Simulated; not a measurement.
SnO — ¹⁷O NMR of the central transition

Cell: a COD entry, ions relaxed with PBE at fixed cell.

```
Sn O
1.0
     2.50000   -2.86000    0.00000
     2.50000    2.86000    0.00000
     0.00000    0.00000   11.12000
Sn O
4 4
Direct
  0.00006 0.99994 0.98582
  0.99994 0.00006 0.48582
  0.49968 0.50032 0.27117
  0.50032 0.49968 0.77117
  0.99981 0.50000 0.37851
  0.00019 0.50000 0.87851
  0.50000 0.00019 0.37851
  0.50000 0.99981 0.87851
```

Sites (sets of like atoms) are named by element and the number of their first atom in this list.

Computed with an electronic-structure code: DFT, r2SCAN, plane waves and PAW, scalar-relativistic, 500 eV cutoff, Γ-centred 8×8×3 k-points, Fermi–Dirac smearing 0.02 eV.

¹⁷O has I = 5/2 and Q = -25.58 mb (Pyykkö 2018); at 7.05 T its Larmor frequency is ν₀ = 40.7 MHz. Only the quadrupole interaction is simulated: positions count from each site's isotropic chemical shift, and J coupling is left out, as are shift anisotropy and dipolar coupling, which fast spinning averages.

Task: Simulate the second-order pattern (fast magic-angle spinning, Gaussian broadening 0.1 kHz) of site O (4 Sn at 2.24 Å).

Result: The calculation gives C_Q = 3.28 MHz and η = 0.40, so ν_Q = 0.492 MHz and the centre of gravity lies at -41.1 ppm (-1.67 kHz).

(offset (kHz), height): (-4.246, 0), (-4.061, 5), (-3.875, 8), (-3.690, 9), (-3.505, 9), (-3.320, 10), (-3.135, 14), (-2.950, 33), (-2.764, 38), (-2.579, 45), (-2.394, 64), (-2.209, 100), (-2.024, 73), (-1.839, 66), (-1.653, 66), (-1.468, 69), (-1.283, 80), (-1.098, 100), (-0.913, 73), (-0.728, 60), (-0.542, 53), (-0.357, 48), (-0.172, 16), (0.013, 0)

At this cell the r2SCAN pressure is -1.5 GPa (principal stresses up to 11 GPa in size), so it isn't the equilibrium cell of r2SCAN. The entry's cell may itself be off. The largest force is 0.5 eV/Å, so the atoms aren't at the calculated equilibrium and relaxing them would move these values. Without spin–orbit coupling (the program notes it for Sn) the gradients can shift by some per cent, and by up to a factor of two, as the program warns. The database positions were far from equilibrium, so the relaxed structure may not be the compound's real one.

Time and hardware: the run behind this (8 atoms in its input) took 44 s on one thread of Intel Xeon 6975P-C (Granite Rapids), with a peak memory of 0.82 GiB. Launch command: `dft run input.yaml --threads 1 --pin off --max-ram 3072MiB --backend cpu --events-out ev --progress --plain --runs-dir out`. The host was shared, so the time is rough. The program was a development build.
